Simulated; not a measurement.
Energy ranking of Dy3Hf structures

The calculation used DFT PBE, scalar-relativistic, plane waves, PAW, and for the lanthanide a 4f-in-core norm-conserving potential. Settings: cutoff 630 eV, Γ-centred meshes spaced at most about 0.3 Å⁻¹, and about 0.25 Å⁻¹ or finer for metals (2π included), Gaussian smearing. No spin polarisation.

The zero of energy is the elements' standard structures at the same level; no fitted shifts are applied.

Temperature and zero-point effects are left out. The comparison covers the computed candidates alone. Spin–orbit coupling, which can matter for Hf, is left out.

Invented guesses were relaxed alike, and ends that match in structure were merged. ΔE counts from the first row. Coordination counts all near atoms (those within 1.25 times the shortest distance at each site; a plus sign parts nearer from farther groups). The ends were matched against large subsets of the Crystallography Open Database and the Materials Project, so a missing match doesn't prove that a structure is unreported.

| # | reached from | type and space group | atoms | Å³/atom | coordination | ΔE (meV/atom) | gap on mesh (eV) | in databases |
| --- | --- | --- | --- | --- | --- | --- | --- | --- |
| 1 | YHg3 type (P6_3/mmc) | Ni3Sn (D0_19), P6_3/mmc (No. 194) | 8 | 28.6 | Dy 12, Hf 12 | 0 | 0.00 | no match |
| 2 | Ca3Pb type (Pm-3m) | Cu3Au (L1_2), Pm-3m (No. 221) | 4 | 28.0 | Dy 12, Hf 12 | 26 | 0.00 | no match |
| 3 | SmAg3 type (Fm-3m) | BiF3 (D0_3), Fm-3m (No. 225) | 4 | 28.3 | Dy 8+6, Hf 8+6 | 175 | 0.00 | no match |
| 4 | Ti3Ir type (Pm-3n) | A15, Pm-3n (No. 223) | 8 | 29.0 | Dy 2+12, Hf 12 | 297 | 0.00 | no match |

The lowest: Space group P6_3/mmc (No. 194), hexagonal, a = 6.989 Å, c = 5.412 Å. Around Dy lie 4 Hf at 3.33–3.50 Å, 6 Dy at 3.36–3.42 Å and 2 Dy at 3.63 Å; around Hf lie 12 Dy at 3.33–3.50 Å. Its energy over the elements is +0.10 eV/atom. It can't be a ground state, since the elements alone are lower. An observed structure of this formula, if there is one, may be missing.

Space group P6_3/mmc (No. 194). a = 6.989 Å, b = 6.989 Å, c = 5.412 Å, α = 90.00°, β = 90.00°, γ = 120.00°
```csv
atom,site,symmetry,x,y,z
Dy,6h,mm2,0.8269,0.6538,0.2500
Hf,2c,-6m2,0.3333,0.6667,0.2500
```

The second: Space group Pm-3m (No. 221), cubic, a = 4.823 Å. Dy is surrounded by 4 Hf at 3.41 Å and 8 Dy at 3.41 Å; Hf has 12 Dy at 3.41 Å. Counting all near atoms, the first and the second both have Dy 12, Hf 12. Cells relaxed within their symmetry can be saddle points. Some candidate types were left out of the draw beforehand, so a known form may be missing.

The lanthanide is trivalent by construction, without f bands, f moments or other valences. The reference runs of the other elements, and any phases without the lanthanide, used 420 eV, which shifts energies against them by under 10 meV/atom. The lanthanide's reference is the lowest of its hcp, dhcp and fcc cells.
